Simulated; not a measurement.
The calculation used DFT PBE, scalar-relativistic, plane waves, PAW. Settings: cutoff 420 eV, Γ-centred meshes spaced at most about 0.3 Å⁻¹, and about 0.25 Å⁻¹ or finer for metals (2π included), Gaussian smearing. No spin polarisation.

Each guess is relaxed in cell and atoms at zero pressure, on a coarse mesh first where it starts far from rest and then on a converged one. The steps can't lower the symmetry of the start, but it can rise. Energies are static (0 K, no zero-point motion).

Two unrelaxed guesses for Y3SnI4:

A.

```
CELL_PARAMETERS angstrom
6.10621 0.00000 0.00000
0.00000 6.10621 0.00000
0.00000 0.00000 6.10621
ATOMIC_POSITIONS crystal
Y 0.00000 0.50000 0.50000
Y 0.50000 0.00000 0.50000
Y 0.50000 0.50000 0.00000
Sn 0.00000 0.00000 0.00000
I 0.50000 0.00000 0.00000
I 0.50000 0.50000 0.50000
I 0.00000 0.00000 0.50000
I 0.00000 0.50000 0.00000
```

B.

```
CELL_PARAMETERS angstrom
5.09920 0.00000 0.00000
0.00000 5.09920 0.00000
0.00000 0.00000 14.29361
ATOMIC_POSITIONS crystal
Y 0.00000 0.00000 0.75398
Y 0.50000 0.50000 0.50000
Y 0.00000 0.00000 0.24602
Sn 0.50000 0.50000 0.00000
I 0.00000 0.50000 0.37272
I 0.50000 0.00000 0.11987
I 0.00000 0.50000 0.88013
I 0.50000 0.00000 0.62728
```

Question: Where do they end, and which end is lower?

Answer: B ends lower, by 198 meV/atom. A: Pm-3m at 28.5 Å³/atom → Pm-3m at 32.0 Å³/atom; B: P-4m2 at 46.5 Å³/atom → P-4m2 at 36.8 Å³/atom. Counting I atoms around Sn and Y (those within 1.25 times the shortest such distance or 1.15 times the sum of covalent radii, 1.27 where that leaves under three; the shortest distance is added where it exceeds 1.18 times the sum of covalent radii), the end of A has Y 6, Sn 6 and the end of B has Y 4, Sn 4 from 3.4 Å. End of A. Conventional cell: a = 6.353 Å. Around Y lie 6 I at 3.18 Å; Sn is surrounded by 6 I at 3.18 Å; I on a site of symmetry 4/mmm is surrounded by 2 Sn at 3.18 Å and 4 Y at 3.18 Å; 1 more site not described. End of B. Conventional cell: a = 3.769 Å, c = 20.710 Å. Y on a site of symmetry 2mm is surrounded by 4 I at 3.03–3.16 Å and 4 Y at 3.77 Å; Sn has 4 I at 3.45 Å and 4 Sn at 3.77 Å; I on its first site is surrounded by 4 Y at 3.16–3.18 Å and 4 I at 3.77 Å; 2 more sites not described.

Ends held by symmetry can be saddle points. These runs have no spin–orbit coupling, which can matter for I. In P-4m2, Pm-3m an odd number of electrons in the primitive cell allows no gap without spin; a larger cell or a magnetic state could open one. A magnetic state wasn't ruled out in cells without spin, among them P-4m2, Pm-3m.
